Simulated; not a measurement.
Below is a relaxed structure of ZnCl. The cell was found from a structure generator's guess, not taken from experiment.

The calculation used DFT PBE, scalar-relativistic, plane waves, PAW. Cutoff 420 eV, Γ-centred mesh, Gaussian smearing, no spin polarisation.

Only a and b repeat, and vacuum parts the sheet from its images along c.

```xyz
4
Lattice="3.4638 0.0000 0.0000 -1.7319 2.9997 0.0000 0.0000 0.0000 33.1020" Properties=species:S:1:pos:R:3 pbc="T T F"
Zn    0.0000    1.9998    7.9579
Zn    1.7319    0.9999   10.0421
Cl    1.7319    0.9999    6.4780
Cl    0.0000    1.9998   11.5220
```

Energies over the elements count from the elements' standard structures at the same level (Cl₂ as a molecule), with no fitted energy shifts.

Question: What layer group does it have?

Answer: p-3m1 (No. 72). In-plane cell: a = 3.464 Å, b = 3.464 Å, γ = 120.0°, thickness 5.04 Å between the outermost nuclei. Zn at height 1.48 Å has 3 Cl at 2.49 Å; Cl at height 0.00 Å has 3 Zn at 2.49 Å.

Question: How far does it lie from the elements in energy?

Answer: −0.59 eV/atom. It lies below the elements, which doesn't yet make it stable against other compounds or structures.

Question: Is it a metal?

Answer: Yes, bands cross the Fermi level on the 18×18×1 mesh.

The last run used an 18×18×1 mesh for its 4-atom cell and Gaussian smearing of 0.10 eV. A structure relaxed within its symmetry needn't be a true minimum.

Run times: 4 of the runs behind this (inputs of 4 atoms; 1 unconverged or failed) lasted 4.7 to 84 s of wall time each, on one thread of Intel Xeon Platinum 8488C (Sapphire Rapids). For example: PBE single point, 4.7 s; PBE cell relaxation (2 runs), 26 to 84 s each. This isn't a like-for-like benchmark. The hosts were shared with other jobs. The program was a development build.
